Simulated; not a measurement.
# AlGaAs2: one candidate structure

Where does AlGaAs2 go from the start given, chalcopyrite type (I-42d, No. 122)?

Computed with an electronic-structure code (DFT PBE, scalar-relativistic, plane waves, PAW, unless a step's input says otherwise).

## (1) The system as given

The structure is tetragonal, space group I-42d (No. 122). Conventional cell: a = 5.800 Å, b = 5.800 Å, c = 11.429 Å, α = 90.00°, β = 90.00°, γ = 90.00°. Al (site symmetry -4) has 4 As at 2.47 Å as nearest neighbours. Around Ga (site symmetry -4) lie 4 As at 2.52 Å. Around As (site symmetry 2) lie 2 Al at 2.47 Å and 2 Ga at 2.52 Å.

Structure file:

```xyz
8
Lattice="-2.8999 2.8999 5.7146 2.8999 -2.8999 5.7146 2.8999 2.8999 -5.7146" Properties=species:S:1:pos:R:3 pbc="T T T"
Al    0.0000    0.0000    5.7146
Al    2.8999    0.0000    2.8573
Ga    0.0000    0.0000    0.0000
Ga    0.0000    2.8999    2.8573
As    1.4929    1.4500    1.4287
As    1.4500    4.3070   -1.4287
As    1.4071    1.4500    7.1433
As    1.4500   -1.4071    4.2860
```

## (2) A first look at the start

File input.yaml:

```yaml
crystal:
  lattice:
    - [-2.8999418167, 2.8999418167, 5.7146202555]
    - [2.8999418167, -2.8999418167, 5.7146202555]
    - [2.8999418167, 2.8999418167, -5.7146202555]
  atoms:
    - { symbol: Al, position: [0.5, 0.5, 0.0] }
    - { symbol: Al, position: [0.25, 0.75, 0.5] }
    - { symbol: Ga, position: [0.0, 0.0, 0.0] }
    - { symbol: Ga, position: [0.75, 0.25, 0.5] }
    - { symbol: As, position: [0.375, 0.3824, 0.5074] }
    - { symbol: As, position: [0.6176, 0.125, 0.9926] }
    - { symbol: As, position: [0.875, 0.8676, 0.4926] }
    - { symbol: As, position: [0.1324, 0.625, 0.0074] }
basis:
  ecutwfc: 420
kpoints:
  mp_grid: { grid: [4, 4, 4] }
hamiltonian:
  xc: pbe
scf:
  occupations: { method: gaussian, width: 0.1 }
  lower_state_search: "off"
output:
  forces: true
  stress: true
  eigenvalues: true
```

Command:

```
$ dft run input.yaml --threads 1 --pin off --max-ram 2560MiB --backend cpu --events-out ev --progress --plain --runs-dir out
```

The program printed (excerpt; [...] marks lines left out):

```text
Warning: RAYON_NUM_THREADS=1 ignored (pool sized by the plan → 1); use --threads N
[...]
Pseudopotentials: kind: paw
Pseudopotential: Al, paw, valence charge 3, recommended cutoff 420 eV (normal), Al.paw
Pseudopotential: Ga, paw, valence charge 13, recommended cutoff 420 eV (normal), Ga.paw
Pseudopotential: As, paw, valence charge 15, recommended cutoff 420 eV (normal), As.paw
Functional definition: PBE
[...]
Crystal: 8 atoms, lattice volume = 192.232 Å³
Basis set: ecut = 420 eV, 3771 PW (Γ), exchange–correlation on 96×96×96 points (8 copies of the dense FFT grid, shifted against one another)
Bands: 56, of which v1, the nominal top of the filled ones, is band 46 counted from 1 (45 counted from 0)
Symmetry: 8 space group operations
Space group: I-42d (ITA 122), of the structure as read, at distance tolerance 5.8e-5 Å
k-points: 13 of 64 (time reversal used)
[...]
SCF iter   1: F=—  HF=-28068.874749 eV  |F-HF|=—  |Δ(HF+E_count)|=         —  Δρ=1.63e-3  dr2=9.35e-3  ethr=1.77e-3  ⟨swp⟩=7.2  Hψ=2869  notcnv=0
[...]
SCF iter   7: F=-28068.870934 eV  HF=-28068.870933 eV  |F-HF|=2.39e-7  |Δ(HF+E_count)|=   7.44e-7  Δρ=7.00e-6  dr2=6.66e-8  ethr=1.09e-10  ⟨swp⟩=6.2  Hψ=3156  notcnv=0
[...]
SCF converged after 7 iterations
Free energy (F): -28068.870934 eV
[...]
E sigma→0 (E₀):  -28068.870934 eV
Fermi energy:    6.993546 eV
[...]
--- Forces (eV/Å), atoms counted from 1 ---
  atom   1  Al     0.00000000     0.00000000    -0.00000000
  atom   2  Al     0.00000000     0.00000000    -0.00000000
  atom   3  Ga     0.00000000    -0.00000000    -0.00000000
  atom   4  Ga     0.00000000    -0.00000000    -0.00000000
  atom   5  As    -0.31718092     0.00000000     0.00000000
  atom   6  As    -0.00000000     0.31718092     0.00000000
  atom   7  As     0.31718092    -0.00000000    -0.00000000
  atom   8  As    -0.00000000    -0.31718092     0.00000000
[...]
--- Stress (GPa, compression-positive) ---
       -1.348442      -0.000000      -0.000000
       -0.000000      -1.348442       0.000000
       -0.000000       0.000000      -0.444072
  P = ⅓ Tr σ = -1.0470 GPa (-10.470 kbar)
--- Band table (eV; the first three rows and the last of 13) ---
[...]
```

It took 14 s on 1 thread of Arm Neoverse V2, shared host; peak memory 0.45 GiB.

From the probe: pressure -1.0 GPa, largest force 0.32 eV/Å, gap on this mesh 0.81 eV. The gap decides the next run's mesh: 8×8×8 points and a smearing of 0.02 eV.

## (3) The relaxation

Edit input.yaml of step 2 so:

```diff
@@ -17,3 +17,3 @@
 kpoints:
-  mp_grid: { grid: [4, 4, 4] }
+  mp_grid: { grid: [8, 8, 8] }
 hamiltonian:
@@ -21,4 +21,3 @@
 scf:
-  occupations: { method: gaussian, width: 0.1 }
-  lower_state_search: "off"
+  occupations: { method: gaussian, width: 0.02 }
 output:
@@ -27 +26,6 @@
   eigenvalues: true
+relax:
+  adjacent_minimum: "off"
+  f_tol: 0.01
+  max_steps: 80
+  cell: { stress_tol: 0.05 }
```

Command:

```
$ dft run input.yaml --threads 1 --pin off --max-ram 2560MiB --backend cpu --events-out ev --progress --plain --runs-dir out
```

The program printed:

```text
Warning: RAYON_NUM_THREADS=1 ignored (pool sized by the plan → 1); use --threads N
Engine: dft, aarch64-unknown-linux-gnu
Pseudopotentials: kind: paw
Pseudopotential: Al, paw, valence charge 3, recommended cutoff 420 eV (normal), Al.paw
Pseudopotential: Ga, paw, valence charge 13, recommended cutoff 420 eV (normal), Ga.paw
Pseudopotential: As, paw, valence charge 15, recommended cutoff 420 eV (normal), As.paw
Functional definition: PBE
  parameter kappa = 0.804
  parameter beta = 0.06672455060314922
  exchange = pbe_x(kappa = kappa, mu = beta*pi^2/3)
  correlation = pbe_c(beta = beta)
Crystal: 8 atoms, lattice volume = 192.232 Å³
Basis set: ecut = 420 eV, 3771 PW (Γ), exchange–correlation on 96×96×96 points (8 copies of the dense FFT grid, shifted against one another)
Bands: 56, of which v1, the nominal top of the filled ones, is band 46 counted from 1 (45 counted from 0)
Symmetry: 8 space group operations
Space group: I-42d (ITA 122), of the structure as read, at distance tolerance 5.8e-5 Å
k-points: 59 of 512 (time reversal used)
Non-local potential: Al, projectors of the file, l = 0: 2, l = 1: 2, l = 2: 1
Non-local potential: Ga, projectors of the file, l = 0: 2, l = 1: 2, l = 2: 3, l = 3: 1
Non-local potential: As, projectors of the file, l = 0: 2, l = 1: 2, l = 2: 3, l = 3: 1
PAW form: soft (Blöchl's): semilocal exchange-correlation on the pseudo side does not see the compensation charge
PAW one-centre angular grid: Al, 110 points (default); XC on 64 Gauss nodes
PAW one-centre angular grid: Ga, 590 points (default); XC on 64 Gauss nodes
PAW one-centre angular grid: As, 590 points (default); XC on 64 Gauss nodes
Initial density: superposition of atomic densities (neutral atoms: chi_scale 0, normalization atom), corrected by the library's trained network
Initial wavefunctions: pseudopotential atomic-orbital guess
Functional: x = pbe(κ = 0.804, μ = 0.2195149727645171), c = pbe(β = 0.06672455060314922)
SCF iter   1: F=—  HF=-28068.887898 eV  |F-HF|=—  |Δ(HF+E_count)|=         —  Δρ=1.69e-3  dr2=1.01e-2  ethr=1.77e-3  ⟨swp⟩=6.9  Hψ=12864  notcnv=0  defer=3
preconditioner: auto → Resta (q_TF=auto, 2.413 Å⁻¹)  ε∞=3.5  [insulator: Δε(μ)=0.807 eV  Ē_g=12.297 eV  σ=0.020 eV  W_gap=1.00  n_scr=36 (ndim 8)  ℏωp=19.3 eV  f_vac=0.051  D(μ)=0.00/eV (n_scr^D=0)  ε∞_Penn≈3.5]
SCF iter   2: F=—  HF=-28068.884072 eV  |F-HF|=—  |Δ(HF+E_count)|=   3.83e-3  Δρ=9.20e-4  dr2=2.76e-3  ethr=1.10e-5  ⟨swp⟩=2.0  Hψ=5709  notcnv=0  defer=250
SCF iter   3: F=—  HF=-28068.884115 eV  |F-HF|=—  |Δ(HF+E_count)|=   4.28e-5  Δρ=5.40e-4  dr2=4.89e-4  ethr=3.00e-6  ⟨swp⟩=2.0  Hψ=4913  notcnv=0  defer=250
SCF iter   4: F=—  HF=-28068.883779 eV  |F-HF|=—  |Δ(HF+E_count)|=   3.36e-4  Δρ=1.72e-4  dr2=8.41e-5  ethr=5.31e-7  ⟨swp⟩=2.0  Hψ=4588  notcnv=0  defer=250
SCF iter   5: F=—  HF=-28068.883856 eV  |F-HF|=—  |Δ(HF+E_count)|=   7.72e-5  Δρ=5.50e-5  dr2=6.80e-6  ethr=9.14e-8  ⟨swp⟩=2.0  Hψ=5768  notcnv=0  defer=250
SCF iter   6: F=—  HF=-28068.883859 eV  |F-HF|=—  |Δ(HF+E_count)|=   2.77e-6  Δρ=2.46e-5  dr2=1.40e-6  ethr=7.39e-9  ⟨swp⟩=2.0  Hψ=5768  notcnv=0  defer=250
SCF iter   7: F=-28068.883860 eV  HF=-28068.883859 eV  |F-HF|=2.58e-7  |Δ(HF+E_count)|=   4.51e-7  Δρ=7.29e-6  dr2=7.32e-8  ethr=1.09e-10  ⟨swp⟩=8.1  Hψ=15909  notcnv=0
SCF 1 converged in 7 iterations: F = -28068.883860 eV  dr2 = 7.32e-8
relax step   1: F+E_penalty+E_count = -28068.88385964 eV  Δ(F+E_penalty+E_count) = +0.000e0 eV  max|allowed force component| = 3.183e-1 eV/Å  Δτ_max = 0.0000 Å  P = -1.013 GPa  Ω = 192.232 Å³  (7 SCF iters, dr2 threshold 1.00e-7 eV, accepted)
Crystal: 8 atoms, lattice volume = 188.916 Å³
Basis set: ecut = 420 eV, 3739 PW (Γ), exchange–correlation on 96×96×96 points (8 copies of the dense FFT grid, shifted against one another)
Initial density: handed on by an earlier stage of this run
Initial wavefunctions: those handed on with the density
iter 1 solved again at ethr=7.68e-6 eV; its pass at ethr=3.10e-3 eV (dr2=7.06e-3 eV) is discarded
SCF iter   1: F=—  HF=-28068.923656 eV  |F-HF|=—  |Δ(HF+E_count)|=         —  Δρ=2.04e-3  dr2=7.07e-3  ethr=7.68e-6  ⟨swp⟩=2.9  Hψ=15177  notcnv=0
preconditioner: auto → Resta (q_TF=auto, 2.420 Å⁻¹)  ε∞=3.5  [insulator: Δε(μ)=0.982 eV  Ē_g=12.387 eV  σ=0.020 eV  W_gap=1.00  n_scr=36 (ndim 8)  ℏωp=19.5 eV  f_vac=0.035  D(μ)=0.00/eV (n_scr^D=0)  ε∞_Penn≈3.5]
SCF iter   2: F=—  HF=-28068.923039 eV  |F-HF|=—  |Δ(HF+E_count)|=   6.17e-4  Δρ=1.13e-3  dr2=1.93e-3  ethr=7.68e-6  ⟨swp⟩=1.0  Hψ=3312  notcnv=0
SCF iter   3: F=—  HF=-28068.923099 eV  |F-HF|=—  |Δ(HF+E_count)|=   6.03e-5  Δρ=1.88e-4  dr2=6.41e-5  ethr=2.09e-6  ⟨swp⟩=2.1  Hψ=4035  notcnv=0
SCF iter   4: F=—  HF=-28068.923119 eV  |F-HF|=—  |Δ(HF+E_count)|=   1.99e-5  Δρ=9.27e-5  dr2=1.44e-5  ethr=6.97e-8  ⟨swp⟩=2.0  Hψ=6018  notcnv=0
SCF iter   5: F=—  HF=-28068.923119 eV  |F-HF|=—  |Δ(HF+E_count)|=   3.27e-7  Δρ=2.78e-5  dr2=1.82e-6  ethr=1.56e-8  ⟨swp⟩=2.0  Hψ=4838  notcnv=0
SCF iter   6: F=-28068.923121 eV  HF=-28068.923121 eV  |F-HF|=2.91e-7  |Δ(HF+E_count)|=   2.30e-6  Δρ=1.16e-5  dr2=3.23e-7  ethr=8.70e-10  ⟨swp⟩=6.2  Hψ=14682  notcnv=0
SCF 2 converged in 6 iterations: F = -28068.923121 eV  dr2 = 3.23e-7
relax step   2: F+E_penalty+E_count = -28068.92312130 eV  Δ(F+E_penalty+E_count) = -3.926e-2 eV  max|allowed force component| = 2.360e-3 eV/Å  Δτ_max = 0.0348 Å  P = -0.016 GPa  Ω = 188.916 Å³  energy of the carried Pulay correction = +6.236e-4 eV  (6 SCF iters, dr2 threshold 8.00e-7 eV, accepted)
Crystal: 8 atoms, lattice volume = 188.854 Å³
iter 1 solved again at ethr=6.86e-8 eV; its pass at ethr=3.10e-3 eV (dr2=6.31e-5 eV) is discarded
SCF iter   1: F=—  HF=-28068.923611 eV  |F-HF|=—  |Δ(HF+E_count)|=         —  Δρ=2.06e-4  dr2=7.09e-5  ethr=6.86e-8  ⟨swp⟩=3.3  Hψ=15174  notcnv=0
preconditioner: auto → Resta (q_TF=auto, 2.420 Å⁻¹)  ε∞=3.5  [insulator: Δε(μ)=0.988 eV  Ē_g=12.372 eV  σ=0.020 eV  W_gap=1.00  n_scr=36 (ndim 8)  ℏωp=19.5 eV  f_vac=0.039  D(μ)=0.00/eV (n_scr^D=0)  ε∞_Penn≈3.5]
SCF iter   2: F=—  HF=-28068.923618 eV  |F-HF|=—  |Δ(HF+E_count)|=   6.71e-6  Δρ=1.26e-4  dr2=2.79e-5  ethr=6.86e-8  ⟨swp⟩=1.0  Hψ=3304  notcnv=0
SCF iter   3: F=—  HF=-28068.923622 eV  |F-HF|=—  |Δ(HF+E_count)|=   4.16e-6  Δρ=1.37e-5  dr2=2.76e-7  ethr=3.04e-8  ⟨swp⟩=2.0  Hψ=4242  notcnv=0
SCF iter   4: F=-28068.923622 eV  HF=-28068.923622 eV  |F-HF|=9.06e-8  |Δ(HF+E_count)|=   1.73e-7  Δρ=7.61e-6  dr2=6.29e-8  ethr=1.02e-10  ⟨swp⟩=5.7  Hψ=14022  notcnv=0
SCF 3 converged in 4 iterations: F = -28068.923622 eV  dr2 = 6.29e-8
relax step   3: F+E_penalty+E_count = -28068.92362226 eV  Δ(F+E_penalty+E_count) = -5.010e-4 eV  max|allowed force component| = 1.143e-3 eV/Å  Δτ_max = 0.0006 Å  P = +0.006 GPa  Ω = 188.854 Å³  energy of the carried Pulay correction = +6.355e-4 eV  (4 SCF iters, dr2 threshold 9.36e-8 eV, accepted)
Initial wavefunctions: pseudopotential atomic-orbital guess (no wavefunctions were taken with the density)
iter 1 solved again at ethr=1.48e-7 eV; its pass at ethr=3.10e-3 eV (dr2=1.36e-4 eV) is discarded
SCF iter   1: F=—  HF=-28068.922880 eV  |F-HF|=—  |Δ(HF+E_count)|=         —  Δρ=5.82e-5  dr2=2.67e-7  ethr=1.48e-7  ⟨swp⟩=3.0  Hψ=20292  notcnv=0
preconditioner: auto → Resta (q_TF=auto, 2.420 Å⁻¹)  ε∞=3.5  [insulator: Δε(μ)=0.987 eV  Ē_g=12.372 eV  σ=0.020 eV  W_gap=1.00  n_scr=36 (ndim 8)  ℏωp=19.5 eV  f_vac=0.039  D(μ)=0.00/eV (n_scr^D=0)  ε∞_Penn≈3.5]
SCF iter   2: F=—  HF=-28068.922990 eV  |F-HF|=—  |Δ(HF+E_count)|=   1.10e-4  Δρ=3.14e-5  dr2=1.90e-7  ethr=2.90e-10  ⟨swp⟩=2.0  Hψ=6016  notcnv=0
SCF iter   3: F=—  HF=-28068.923023 eV  |F-HF|=—  |Δ(HF+E_count)|=   3.31e-5  Δρ=9.63e-6  dr2=1.54e-8  ethr=2.06e-10  ⟨swp⟩=2.0  Hψ=4518  notcnv=0
SCF iter   4: F=—  HF=-28068.923027 eV  |F-HF|=—  |Δ(HF+E_count)|=   3.62e-6  Δρ=1.05e-6  dr2=1.48e-9  ethr=1.68e-11  ⟨swp⟩=2.0  Hψ=4838  notcnv=0
SCF iter   5: F=—  HF=-28068.923027 eV  |F-HF|=—  |Δ(HF+E_count)|=   8.12e-9  Δρ=5.63e-7  dr2=4.12e-10  ethr=1.61e-12  ⟨swp⟩=2.0  Hψ=6016  notcnv=0
SCF iter   6: F=-28068.923027 eV  HF=-28068.923027 eV  |F-HF|=1.82e-10  |Δ(HF+E_count)|=   5.26e-9  Δρ=1.18e-7  dr2=2.42e-11  ethr=1.00e-12  ⟨swp⟩=3.0  Hψ=12444  notcnv=0
SCF 4 converged in 6 iterations: F = -28068.923027 eV  dr2 = 2.42e-11
relax step   4: F+E_penalty+E_count = -28068.92302683 eV  Δ(F+E_penalty+E_count) = +5.954e-4 eV  max|allowed force component| = 1.152e-3 eV/Å  Δτ_max = 0.0000 Å  P = +0.003 GPa  Ω = 188.854 Å³  stress off target by 1.87e-2 GPa  SCF on the basis re-selected at this cell (its energy is not comparable with the rows above)  (6 SCF iters)
basis re-selected at this cell: Δ(F+E_penalty+E_count) = +5.954e-4 eV, ΔP = -0.002 GPa vs the last step (what re-selecting the basis moved, of the pressure what is left beyond the Pulay correction that the steps carried, after the strain that the cell walked since its last selection, with what the two solves' SCF thresholds leave and, on support functions, any second-order correction that the steps lacked; it is no measure of the basis error at this ecutwfc). This SCF's stress stands 1.87e-2 GPa from its target on what of the cell is left free (relax.cell.stress_tol is 5.00e-2 GPa) and its largest allowed force component is 1.15e-3 eV/Å (relax.f_tol is 1.00e-2 eV/Å): within both
SCF converged after 6 iterations
Free energy (F): -28068.923027 eV
Harris-Foulkes:  -28068.923027 eV  (|F-HF|=1.82e-10)
Internal energy: -28068.923027 eV  (E = F + TS)
E sigma→0 (E₀):  -28068.923027 eV
Fermi energy:    7.250955 eV
--- Per-component energies (eV) ---
  E_band       = -1212.069016
  E_kinetic    = 687.833864
  E_local      = -12788.065673  (includes V_loc(G=0)·N_el)
  E_nonlocal   = -1811.192056
  E_hartree    = 6546.754170
  E_xc         = -532.780730
  E_vxc        = -488.724980  (∫ρ·V_xc dr)
  E_paw        = -12255.411859  (= ΣΔE_a)
  E_vpaw       = 94.571890  (= ΣTr[D̂ρ^β])
  E_aug_tail   = -0.000218  (compensation charges beyond the density's cutoff)
  E_ewald      = -7916.060524
  E_smearing   = -0.000000  (= −TS)
  E_closure    = -0.000000  (closes the sum)
  Σ components = -28068.923027   (vs F -28068.923027, Δ=0.00e0)
--- Forces (eV/Å), atoms counted from 1 ---
  atom   1  Al     0.00000000    -0.00000000    -0.00000000
  atom   2  Al     0.00000000    -0.00000000    -0.00000000
  atom   3  Ga     0.00000000    -0.00000000    -0.00000000
  atom   4  Ga     0.00000000    -0.00000000    -0.00000000
  atom   5  As     0.00115161    -0.00000000     0.00000000
  atom   6  As    -0.00000000    -0.00115161    -0.00000000
  atom   7  As    -0.00115161    -0.00000000     0.00000000
  atom   8  As    -0.00000000     0.00115161     0.00000000
  max |Σ_I F_I| component: 1.49e-16 eV/Å
--- Stress (GPa, compression-positive) ---
       -0.004209       0.000000      -0.000000
        0.000000      -0.004209       0.000000
       -0.000000       0.000000       0.018716
  P = ⅓ Tr σ = 0.0034 GPa (0.034 kbar)
--- Band table (eV; the first three rows and the last of 59) ---
  k-point 0: bands = ["-27.9791", "-27.9786", "-27.9780", "-27.9780", "-27.9769", "-27.9768", "-27.9766", "-27.9766", "-27.9579", "-27.9574", "-27.9572", "-27.9572", "-27.9550", "-27.9545", "-27.9536", "-27.9536", "-27.9472", "-27.9471", "-27.9471", "-27.9469", "-7.7961", "-7.7961", "-7.7907", "-7.7433", "-7.7378", "-7.7378", "-7.7045", "-7.7024", "-7.6969", "-7.6940", "-5.2727", "-3.1966", "-3.1602", "-3.1602", "0.4382", "1.0290", "1.4470", "3.5906", "3.5907", "3.8558", "3.8558", "4.4650", "4.4650", "6.7519", "6.7519", "6.7576", "7.7443", "8.2883", "8.6607", "10.7322", "10.7322", "10.7359", "11.2749", "11.2749", "11.6883", "11.8055"]
  k-point 1: bands = ["-27.9790", "-27.9786", "-27.9780", "-27.9780", "-27.9769", "-27.9769", "-27.9766", "-27.9766", "-27.9578", "-27.9574", "-27.9573", "-27.9573", "-27.9549", "-27.9544", "-27.9537", "-27.9537", "-27.9472", "-27.9471", "-27.9470", "-27.9469", "-7.7967", "-7.7953", "-7.7905", "-7.7441", "-7.7396", "-7.7383", "-7.7040", "-7.7018", "-7.6968", "-7.6942", "-5.1678", "-3.2737", "-3.2703", "-3.1901", "0.5108", "1.0802", "1.4840", "3.4415", "3.4473", "3.9641", "4.3971", "4.4021", "4.5648", "5.5469", "6.4370", "6.7069", "8.5331", "8.6469", "9.4250", "10.6208", "10.7867", "10.8615", "10.9086", "11.1744", "11.3279", "11.3907"]
  k-point 2: bands = ["-27.9788", "-27.9785", "-27.9781", "-27.9781", "-27.9769", "-27.9769", "-27.9766", "-27.9766", "-27.9577", "-27.9574", "-27.9573", "-27.9573", "-27.9547", "-27.9543", "-27.9539", "-27.9539", "-27.9472", "-27.9471", "-27.9470", "-27.9469", "-7.7981", "-7.7952", "-7.7875", "-7.7493", "-7.7417", "-7.7395", "-7.7025", "-7.7003", "-7.6967", "-7.6950", "-4.8665", "-3.5145", "-3.5027", "-3.2272", "0.6274", "1.0389", "1.4677", "3.3268", "3.8035", "3.9476", "4.1742", "4.8383", "5.1181", "5.1195", "5.6327", "6.5435", "8.8278", "9.2456", "10.0554", "10.1443", "10.9098", "10.9126", "10.9882", "11.1735", "11.5382", "12.1961"]
  k-point 58: bands = ["-27.9791", "-27.9791", "-27.9778", "-27.9778", "-27.9767", "-27.9767", "-27.9767", "-27.9767", "-27.9576", "-27.9576", "-27.9573", "-27.9573", "-27.9547", "-27.9547", "-27.9536", "-27.9536", "-27.9471", "-27.9471", "-27.9470", "-27.9470", "-7.8002", "-7.8002", "-7.7691", "-7.7691", "-7.7322", "-7.7322", "-7.7064", "-7.7064", "-7.6928", "-7.6928", "-4.4703", "-4.4703", "-3.1972", "-3.1972", "0.7632", "0.7632", "3.2145", "3.2145", "4.4616", "4.4616", "4.4663", "4.4663", "5.3268", "5.3268", "5.3347", "5.3347", "8.2988", "8.2988", "8.5176", "8.5176", "9.2061", "9.2061", "10.2755", "10.2755", "13.3113", "13.3113"]
--- Relaxed structure (3 steps of the walk, 3 accepted, 1 SCFs on fresh bases) ---
  F+E_penalty+E_count = -28068.92302683 eV   max|allowed force component| = 1.152e-3 eV/Å   (the final SCF, on the basis selected at the relaxed cell)
  cell:  # Å, volume = 188.8535 Å³
    - [-2.868488236811827, 2.868488236811827, 5.737979254476242]
    - [2.868488236811827, -2.868488236811827, 5.737979254476242]
    - [2.868488236811827, 2.868488236811827, -5.737979254476242]
  atoms:
    - { symbol: Al, position: [0.5, 0.5, 4.859566828340282e-19] }
    - { symbol: Al, position: [0.25, 0.75, 0.49999999999999994] }
    - { symbol: Ga, position: [1.495481276544071e-19, 1.4954812765440453e-19, 2.9909625530881156e-19] }
    - { symbol: Ga, position: [0.75, 0.25, 0.49999999999999994] }
    - { symbol: As, position: [0.37499999999999994, 0.37631026833085723, 0.5013102683308572] }
    - { symbol: As, position: [0.6236897316691425, 0.12499999999999994, 0.9986897316691425] }
    - { symbol: As, position: [0.875, 0.8736897316691427, 0.4986897316691426] }
    - { symbol: As, position: [0.12631026833085737, 0.625, 0.0013102683308573448] }
```

Run time: 4.7 min. Hardware: 1 thread of Arm Neoverse V2, shared host; peak memory 0.75 GiB.

Relaxation path:

| step | energy from step 1 (eV/cell) | largest force component (eV/Å) | pressure (GPa) | volume (Å³) |
| --- | --- | --- | --- | --- |
| 1 | 0.0000 | 0.3183 | -1.01 | 192.23 |
| 2 | -0.0393 | 0.0024 | -0.02 | 188.92 |
| 3 | -0.0398 | 0.0011 | 0.01 | 188.85 |
| 4 | -0.0392 | 0.0012 | 0.00 | 188.85 |

Step 1 is the start. Step 4 repeats the geometry before it on a plane-wave basis chosen anew for that cell, so its energy need not be comparable with the rows above.

Lengths and angles in the start's conventional setting:

|  | before | after | change |
| --- | --- | --- | --- |
| a (Å) | 5.800 | 5.737 | -1.1 % |
| b (Å) | 5.800 | 5.737 | -1.1 % |
| c (Å) | 11.429 | 11.476 | +0.4 % |
| volume (Å³/atom) | 24.03 | 23.61 | -1.8 % |
| shortest distance (Å) | 2.475 | 2.480 | +0.2 % |
| space group (0.01 Å) | I-42d | I-42d | same |

The run keeps the 8 symmetry operations of the start, so it could not have lowered the symmetry.

## (4) Results

Formation energies count from the elements, computed with the same settings in runs not shown here.

| quantity | value |
| --- | --- |
| cell (conventional) | a = 5.737 Å, b = 5.737 Å, c = 11.476 Å, α = 90.00°, β = 90.00°, γ = 90.00° |
| space group | I-42d (No. 122) |
| volume | 23.61 Å³/atom |
| gap on the mesh | 0.99 eV |
| formation energy from the elements | -0.416 eV/atom |

What this shows: The space group stayed I-42d, and from the first guess the volume went from 24.03 to 23.61 Å³/atom. With -0.42 eV/atom it lies under the elements, which doesn't yet make it stable against other compounds of them.

The gaps are Kohn-Sham values of a semilocal functional, not quasiparticle or optical gaps. Such gaps usually fall short of the measured ones.
